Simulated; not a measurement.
Method: DFT PBE, scalar-relativistic, plane waves, PAW. All cells share a 420 eV cutoff and Γ-centred k meshes spaced at most about 0.3 Å⁻¹ (about 0.25 or finer for metals, 2π included). No spin polarisation.

Each guess is relaxed in cell and atoms at zero pressure, on a coarse mesh first where it starts far from rest and then on a converged one. The steps can't lower the symmetry of the start, but it can rise. Energies are static (0 K, no zero-point motion).

Two unrelaxed guesses for HfZr2Si2:

A.

```yaml
crystal:
  lattice:
    - [3.89398, 0.00000, 0.00000]
    - [0.00124, 3.91877, 0.00000]
    - [1.92575, 1.93035, 5.42960]
  atoms:
    - { symbol: Zr, position: [0.24584, 0.75519, 0.49919] }
    - { symbol: Zr, position: [0.75416, 0.24481, 0.50081] }
    - { symbol: Hf, position: [0.00000, 0.00000, 0.00000] }
    - { symbol: Si, position: [0.61303, 0.61399, 0.76775] }
    - { symbol: Si, position: [0.38697, 0.38601, 0.23225] }
```

B.

```yaml
crystal:
  lattice:
    - [3.98392, 0.00000, 0.00000]
    - [-1.99196, 3.45017, 0.00000]
    - [0.00000, 0.00000, 6.42965]
  atoms:
    - { symbol: Zr, position: [0.33333, 0.66667, 0.77632] }
    - { symbol: Zr, position: [0.66667, 0.33333, 0.22368] }
    - { symbol: Hf, position: [0.00000, 0.00000, 0.50000] }
    - { symbol: Si, position: [0.00000, 0.00000, 0.86119] }
    - { symbol: Si, position: [0.00000, 0.00000, 0.13881] }
```

Question: Where do they end, and which end is lower?

Answer: A ends lower, by 0.85 eV/atom. A: P-1 at 16.6 Å³/atom → I4/mmm at 19.3 Å³/atom; B: P-3m1 at 17.7 Å³/atom → P-3m1 at 25.4 Å³/atom. Counting Si atoms around Hf and Zr (those within 1.25 times the shortest such distance or 1.15 times the sum of covalent radii, 1.27 where that leaves under three), the end of A has Hf 8, Zr 4 and the end of B has Hf 2, Zr 3. The end of A and the end of B both hold Si–Si pairs. End of A. Conventional cell: a = 4.027 Å, c = 11.926 Å. Zr is surrounded by 4 Si at 2.73 Å, 4 Zr at 2.85 Å and 4 Hf at 3.60 Å; around Hf lie 8 Si at 3.07 Å and 8 Zr at 3.60 Å; Si has 1 Si at 2.27 Å, 4 Zr at 2.73 Å and 4 Hf at 3.07 Å. End of B. Conventional cell: a = 4.418 Å, c = 7.504 Å. Around Zr lie 3 Si at 2.72 Å and 3 Hf at 3.05 Å; Hf is surrounded by 2 Si at 2.61 Å and 6 Zr at 3.05 Å; Si is surrounded by 1 Si at 2.28 Å, 1 Hf at 2.61 Å and 3 Zr at 2.72 Å.

Ends held by symmetry can be saddle points. Spin–orbit coupling, which can matter for Hf, is left out.
